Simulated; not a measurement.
# FeS (zincblende): from the first guess to the electronic structure, part 2 of 2

Aim: bring FeS (zincblende) to zero pressure, then compute its bands, density of states and charges. The cell was built by placing the elements on the sites of a structure type; the runs don't test whether it is the stable form.

DFT PBEsol, scalar-relativistic, plane waves, PAW. Earlier steps stand in the parts before.

## 9. Volume 14.400 Å³/atom

Input file input.yaml:

```yaml
crystal:
  lattice:
    - [0.0, 2.4328531112, 2.4328531112]
    - [2.4328531112, 0.0, 2.4328531112]
    - [2.4328531112, 2.4328531112, 0.0]
  atoms:
    - { symbol: Fe, position: [0.0, 0.0, 0.0], spin: 0.05 }
    - { symbol: S, position: [0.25, 0.25, 0.25] }
basis:
  ecutwfc: 420
  ecutrho_ratio: 4
kpoints:
  mp_grid: { grid: [10, 10, 10] }
hamiltonian:
  xc: pbesol
scf:
  occupations: { method: gaussian, width: 0.05 }
output:
  forces: true
  stress: true
  eigenvalues: true
  populations: true
magnetization:
  spin_polarized: true
```

Started as:

```sh
> dft run input.yaml --threads 4 --pin off --max-ram 4096MiB --backend cpu --events-out ev --progress --plain --runs-dir out
```

What it wrote, cut to the lines that bear on the results:

```text
Warning: RAYON_NUM_THREADS=4 ignored (pool sized by the plan → 4); use --threads N
[...]
Pseudopotentials: kind: paw
Pseudopotential: Fe, paw, valence charge 16, recommended cutoff 420 eV (normal), Fe.paw
Pseudopotential: S, paw, valence charge 6, recommended cutoff 420 eV (normal), S.paw
Functional definition: PBEsol
[...]
Crystal: 2 atoms, lattice volume = 28.799 Å³
Basis set: ecut = 420 eV, 537 PW (Γ), exchange–correlation on 48×48×48 points (8 copies of the dense FFT grid, shifted against one another)
Bands: 16, of which v1, the nominal top of the filled ones, is band 11 counted from 1 (10 counted from 0)
Symmetry: 24 space group operations
Space group: F-43m (ITA 216), of the structure as read, at distance tolerance 3.1e-5 Å
Magnetic group: BNS 216.74 (UNI 1576), of the structure as read, at distance tolerance 3.1e-5 Å
k-points: 47 of 1000 (time reversal used)
[...]
Per-site moments (μB) at R_I (Å): [(0.0010399155511349796, 0.8691014466647733), (-6.783808458214845e-6, 0.8691014466647733)]
Free energy (F): -5334.533913 eV
[...]
E sigma→0 (E₀):  -5334.532438 eV
Entropy (-TS):   -0.002950 eV (-1.475 meV/atom)
Fermi energy:    12.235137 eV
[...]
--- Forces (eV/Å), atoms counted from 1 ---
  atom   1  Fe    -0.00000000     0.00000000    -0.00000000
  atom   2  S      0.00000000     0.00000000    -0.00000000
[...]
--- Stress (GPa, compression-positive) ---
        0.108609       0.000000       0.000000
        0.000000       0.108609      -0.000000
        0.000000      -0.000000       0.108609
  P = ⅓ Tr σ = 0.1086 GPa (1.086 kbar)
--- Band table (eV; the first three rows and the last of 94) ---
  k-point 0 ↑: bands = ["-74.3817", "-40.6306", "-40.6306", "-40.6306", "-3.4318", "7.2568", "7.2568", "7.2568", "10.8607", "10.8607", "15.5147", "15.5147", "15.5147", "16.2131", "19.7868", "19.7868"]
[...]
--- Löwdin populations: 2 sites ---
  site symbol       q [e]    m [muB]
     0     Fe     15.7156     0.0011
     1      S      5.9582     0.0001
  spilling = 0.014828 (of n_electrons = 22.000000)
```

Wall time 18 s (4 threads of an Arm CPU, shared host); peak memory 0.41 GiB.

Read off: volume 14.400 Å³/atom, pressure 0.11 GPa, metallic, no moment left.

## 10. The way to zero pressure

| step | level | mesh | relaxed | volume (Å³/atom) | pressure (GPa) |
| --- | --- | --- | --- | --- | --- |
| 2 | PBEsol | 10×10×10 | nothing | 23.263 | -12.08 |
| 3 | PBEsol | 10×10×10 | nothing | 21.389 | -9.88 |
| 4 | PBEsol | 10×10×10 | nothing | 19.250 | -7.11 |
| 5 | PBEsol | 10×10×10 | nothing | 17.325 | -17.66 |
| 6 | PBEsol | 10×10×10 | nothing | 16.458 | -14.27 |
| 7 | PBEsol | 10×10×10 | nothing | 14.813 | -3.36 |
| 8 | PBEsol | 10×10×10 | nothing | 14.455 | -0.48 |
| 9 | PBEsol | 10×10×10 | nothing | 14.400 | 0.11 |

The cell before and after:

| cell as typed | before | after | change |
| --- | --- | --- | --- |
| a (Å) | 4.037 | 3.441 | -14.8 % |
| b (Å) | 4.037 | 3.441 | -14.8 % |
| c (Å) | 4.037 | 3.441 | -14.8 % |
| volume (Å³/atom) | 23.263 | 14.400 | -38.1 % |
| shortest distance (Å) | 2.472 | 2.107 | -14.8 % |
| space group | F-43m | F-43m | same |

## 11. Bands and density of states at the final cell

input.yaml: that of step 9 with these lines changed.

```diff
@@ -13,2 +13,7 @@
   mp_grid: { grid: [10, 10, 10] }
+  band_path:
+    path:
+      - [[0.0, 0.0, 0.0], [-0.5, -0.5, 0.0], [-0.375, -0.375, 0.25]]
+      - [[-0.375, 0.0, 0.375], [0.0, 0.0, 0.0], [0.0, 0.0, 0.5], [-0.5, -0.25, 0.25], [-0.5, -0.5, 0.0]]
+    npoints: 14
 hamiltonian:
@@ -17,2 +22,4 @@
   occupations: { method: gaussian, width: 0.05 }
+  lower_state_search: "off"
+  n_extra_bands: 12
 output:
@@ -22,3 +29,11 @@
   populations: true
+  dos: { projected: true, de: 0.02, nscf_kmesh: { grid: [15, 15, 15] } }
+  bader: false
 magnetization:
   spin_polarized: true
+checkpoint:
+  read: start.run
+  write: ck
+  compress: false
+  write_wavefunctions: false
+  write_every: 100000
```

It reads its starting density from start.run, saved by an earlier run on this cell.

Started as:

```sh
> dft run input.yaml --threads 4 --pin off --max-ram 4096MiB --backend cpu --events-out ev --progress --plain --runs-dir out
```

What it wrote:

```text
Warning: RAYON_NUM_THREADS=4 ignored (pool sized by the plan → 4); use --threads N
scf.n_extra_bands = 12 over 11 filled bands (N_el = 22.0): the run solves 23 bands
Engine: dft, aarch64-unknown-linux-gnu
[... 4 set-up lines as earlier in the session ...]
  exchange = pbesol_x
  correlation = pbesol_c
Crystal: 2 atoms, lattice volume = 28.799 Å³
Basis set: ecut = 420 eV, 537 PW (Γ), exchange–correlation on 48×48×48 points (8 copies of the dense FFT grid, shifted against one another)
Bands: 23, of which v1, the nominal top of the filled ones, is band 11 counted from 1 (10 counted from 0)
[... 2 set-up lines as earlier in the session ...]
Magnetic group: BNS 216.74 (UNI 1576), of the structure as read, at distance tolerance 3.1e-5 Å
k-points: 47 of 1000 (time reversal used)
Non-local potential: Fe, projectors of the file, l = 0: 3, l = 1: 2, l = 2: 3, l = 3: 1
Non-local potential: S, projectors of the file, l = 0: 2, l = 1: 2, l = 2: 2
PAW form: soft (Blöchl's): semilocal exchange-correlation on the pseudo side does not see the compensation charge
PAW frozen core: Fe, regenerated for the run's functional, and the local potential with it (the file was generated under x = pbe(κ = 0.804, μ = 0.2195149727645171), c = pbe(β = 0.06672455060314922))
PAW frozen core: S, regenerated for the run's functional, and the local potential with it (the file was generated under x = pbe(κ = 0.804, μ = 0.2195149727645171), c = pbe(β = 0.06672455060314922))
PAW one-centre angular grid: Fe, 590 points (default); XC on 64 Gauss nodes
PAW one-centre angular grid: S, 110 points (default); XC on 64 Gauss nodes
Initial density: read from a saved state, or passed on in memory by an earlier SCF of this step, an earlier step, the calling program or the single point that the run made first
Stability of the state it starts from, as read at its close in the collinear treatment: not read negative (Ritz values of 1 − χ₀K, real part plus size of imaginary part, from 0.016 to 0.029, by its mixing steps under the symmetry group of the SCF that read it); its run was given moments
Starting moments: Σ|m| = 0.05 μB on 1 of 2 sites; this step starts from the density that it was given
Initial wavefunctions: pseudopotential atomic-orbital guess
Functional: x = pbesol(κ = 0.804, μ = 0.12345679012345678), c = pbesol(β = 0.046)
iter 1 solved again at ethr=2.06e-6 eV; its pass at ethr=3.10e-3 eV (dr2=4.54e-4 eV) is discarded
SCF iter   1: F=—  HF=-5334.533911 eV  |F-HF|=—  |Δ(HF+E_count)|=         —  Δρ=1.84e-6 (↑1.70e-6 ↓1.84e-6)  dr2=1.20e-9  dr2_m=7.86e-12  M=0.001 μB ∫|m|=0.001 μB  β_m=0.30  ethr=2.06e-6  ⟨swp⟩=2.3  Hψ=15076  notcnv=0
eigensolver tolerance schedule: the retry pair's looser diagonalisation over-reported the residual by 378637.35 of it (diagonalisation noise at an unbounded share of the residual, at the tolerance the schedule requests for it); recorded, not acted on — ethr = c·dr2/N_el stays at c = 1.0e-1
preconditioner: auto → Kerker (q_TF=auto, 2.609 Å⁻¹)  [metal: Δε(μ)=0.039 eV  Ē_g=16.589 eV  σ=0.050 eV  W_gap=0.41  n_scr=14 (ndim 8)  ℏωp=25.9 eV  f_vac=0.000  D(μ)=2.36/eV (n_scr^D=26)]
spin=Collinear: Kerker preconditioning applied to the charge; magnetization (m = ρ↑ − ρ↓) channel mixes plain (no charge-response kernel on spin).
SCF iter   2: F=—  HF=-5334.533913 eV  |F-HF|=—  |Δ(HF+E_count)|=   1.41e-6  Δρ=5.22e-7 (↑5.22e-7 ↓4.00e-7)  dr2=6.29e-11  dr2_m=7.07e-12  M=0.001 μB ∫|m|=0.001 μB  β_m=0.27  ethr=5.45e-12  ⟨swp⟩=6.0  Hψ=9447  notcnv=0
SCF iter   3: F=-5334.533913 eV  HF=-5334.533913 eV  |F-HF|=9.09e-13  |Δ(HF+E_count)|=  9.09e-13  Δρ=4.30e-7 (↑4.30e-7 ↓3.17e-7)  dr2=3.88e-11  dr2_m=7.01e-12  M=0.001 μB ∫|m|=0.001 μB  ethr=1.00e-12  ⟨swp⟩=1.0  Hψ=4704  notcnv=0
SCF 1 converged in 3 iterations: F = -5334.533913 eV  dr2 = 3.88e-11
NSCF: frozen V_eff on 86 k-points
NSCF: frozen V_eff on 120 k-points
SCF converged after 3 iterations
Magnetization: 0.0012 μB (11.0006 up, 10.9994 down)
Absolute magnetization: 0.0012 μB (∫|ρ↑−ρ↓|, with the PAW one-centre terms)
Spin contamination: 0.0000 ħ² per cell (⟨S²⟩ above its minimum at these occupations)
Per-site moments (μB) at R_I (Å): [(0.0010388984098090221, 0.8691014466647733), (-6.7870147222934675e-6, 0.8691014466647733)]
Free energy (F): -5334.533913 eV
Harris-Foulkes:  -5334.533913 eV  (|F-HF|=9.09e-13)
Internal energy: -5334.530962 eV  (E = F + TS)
E sigma→0 (E₀):  -5334.532438 eV
Entropy (-TS):   -0.002950 eV (-1.475 meV/atom)
Fermi energy:    12.235142 eV
--- Per-component energies (eV) ---
  E_band       = -289.170900
  E_kinetic    = 467.074370
  E_local      = -2952.055227  (includes V_loc(G=0)·N_el)
  E_nonlocal   = 246.600119
  E_hartree    = 1246.888525
  E_xc         = -215.177105
  E_vxc        = -241.460353  (∫ρ·V_xc dr)
  E_paw        = -1919.267818  (= ΣΔE_a)
  E_vpaw       = -303.107782  (= ΣTr[D̂ρ^β])
  E_aug_tail   = 0.000743  (compensation charges beyond the density's cutoff)
  E_ewald      = -2208.835719
  E_core_change = 0.241151  (= ΣΔE_core)
  E_smearing   = -0.002950  (= −TS)
  E_closure    = 0.000000  (closes the sum)
  Σ components = -5334.533913   (vs F -5334.533913, Δ=0.00e0)
--- Forces (eV/Å), atoms counted from 1 ---
  atom   1  Fe    -0.00000000     0.00000000    -0.00000000
  atom   2  S      0.00000000     0.00000000    -0.00000000
  max |Σ_I F_I| component: 5.64e-16 eV/Å
--- Stress (GPa, compression-positive) ---
        0.108567       0.000000       0.000000
        0.000000       0.108567      -0.000000
        0.000000      -0.000000       0.108567
  P = ⅓ Tr σ = 0.1086 GPa (1.086 kbar)
--- Band table (eV; the first three rows and the last of 94) ---
  k-point 0 ↑: bands = ["-74.3816", "-40.6306", "-40.6306", "-40.6306", "-3.4318", "7.2568", "7.2568", "7.2568", "10.8607", "10.8607", "15.5147", "15.5147", "15.5147", "16.2131", "19.7868", "19.7868", "19.7868", "25.3588", "25.3588", "27.9125", "28.6089", "28.6089", "28.6089"]
  k-point 1 ↑: bands = ["-74.3816", "-40.6323", "-40.6308", "-40.6308", "-3.3176", "7.0533", "7.2926", "7.2926", "10.8351", "10.8351", "14.7524", "15.3543", "15.3543", "16.7987", "19.8174", "20.0283", "20.0283", "24.8495", "24.8495", "27.3516", "29.5758", "29.5758", "29.6878"]
  k-point 2 ↑: bands = ["-74.3813", "-40.6368", "-40.6316", "-40.6316", "-2.9999", "6.5381", "7.3800", "7.3800", "10.8040", "10.8040", "13.5251", "14.9461", "14.9461", "17.5126", "20.0664", "20.4928", "20.4928", "24.3608", "24.3608", "26.8848", "31.5650", "31.5650", "31.7241"]
  k-point 46 ↓: bands = ["-74.3790", "-40.6440", "-40.6392", "-40.6362", "-1.4936", "5.8587", "6.8276", "7.7958", "9.9028", "10.6920", "11.4740", "12.0273", "12.8622", "18.8235", "20.5098", "22.0594", "22.5699", "27.6829", "28.8910", "29.2354", "29.5480", "31.1042", "36.2991"]
--- Löwdin populations: 2 sites ---
  site symbol       q [e]    m [muB]
     0     Fe     15.7156     0.0011
     1      S      5.9582     0.0001
  spilling = 0.014828 (of n_electrons = 22.000000)
```

It took 6.8 s on 4 threads of an Arm CPU, shared host; peak memory 0.37 GiB.

Read off: volume 14.400 Å³/atom, pressure 0.11 GPa, no gap, no moment left.

Levels next to the Fermi level at the named points, in eV from the Fermi level:

| point | filled | empty |
| --- | --- | --- |
| Γ ↑ | -4.98 -1.37 -1.37 | 3.28 3.28 3.28 |
| X ↑ | -0.77 -0.37 -0.37 | 5.10 6.29 |
| U ↑ | -2.24 -1.20 -0.93 | 0.09 0.45 5.68 |
| K ↑ | -2.24 -1.20 -0.93 | 0.09 0.45 5.68 |
| L ↑ | -1.15 -1.15 -0.98 | 1.48 1.48 5.35 |
| W ↑ | -1.58 -0.76 -0.20 | 0.68 6.89 |
| Γ ↓ | -4.98 -1.37 -1.37 | 3.28 3.28 3.28 |
| X ↓ | -0.77 -0.37 -0.37 | 5.10 6.29 |
| U ↓ | -2.24 -1.20 -0.93 | 0.09 0.45 5.68 |
| K ↓ | -2.24 -1.20 -0.93 | 0.09 0.45 5.68 |
| L ↓ | -1.15 -1.15 -0.98 | 1.48 1.48 5.35 |
| W ↓ | -1.57 -0.76 -0.19 | 0.68 6.89 |


Bands that cross the Fermi level on the path (counted from 0), with the number of crossings: 10 ↑: 3, 11 ↑: 3, 12 ↑: 3, 10 ↓: 3, 11 ↓: 3, 12 ↓: 3.

States per cell in windows of 1 eV (zero at the Fermi level), total and by projection:

| from | to | up | down | Fe 3d | S 3p |
| --- | --- | --- | --- | --- | --- |
| -7 | -6 | 0.89 | 0.89 | 0.29 | 1.29 |
| -6 | -5 | 0.58 | 0.58 | 0.30 | 0.77 |
| -5 | -4 | 1.52 | 1.52 | 1.12 | 1.86 |
| -4 | -3 | 0.00 | 0.00 | 0.00 | 0.00 |
| -3 | -2 | 0.29 | 0.29 | 0.50 | 0.02 |
| -2 | -1 | 1.65 | 1.65 | 3.09 | 0.06 |
| -1 | 0 | 0.99 | 0.99 | 1.64 | 0.17 |
| 0 | 1 | 1.02 | 1.02 | 1.43 | 0.46 |
| 1 | 2 | 0.74 | 0.74 | 0.85 | 0.53 |
| 2 | 3 | 0.28 | 0.28 | 0.28 | 0.24 |
| 3 | 4 | 0.02 | 0.02 | 0.02 | 0.02 |
| 4 | 5 | 0.02 | 0.02 | 0.00 | 0.00 |
| 5 | 6 | 0.44 | 0.44 | 0.06 | 0.04 |

The projection uses the shells of the potentials' files: it has no valence p orbitals on Fe, so such weight is missing from the shares.

## 12. What came out

This closing draws on all 2 parts. Changes of volume or cell count from the first structure of part 1.

```
                 quantity                                                                      value
              space group                                                            F-43m (No. 216)
        conventional cell  a = 4.866 Å, b = 4.866 Å, c = 4.866 Å, α = 90.00°, β = 90.00°, γ = 90.00°
                   volume                                                             14.400 Å³/atom
                 pressure                                                                   0.11 GPa
                      gap                                                               none (metal)
states at the Fermi level    about 1.6 (mean within 0.5 eV; 2.4 at the level itself) per eV per cell
```

**Reading.** From the first run shown, the volume went from 23.26 to 14.40 Å³/atom (-38.1 %) in 8 runs. The pressure is still 0.11 GPa there, so this is not yet the equilibrium volume. The largest moment went from 3.45 to 0.00 μB on the way, so the electronic state changed with volume. There is no gap at this level of theory; the largest share of the states at the Fermi level is Fe 3d (80 % of the projected weight). A run loses the moments it was seeded with; other starts can end magnetic.
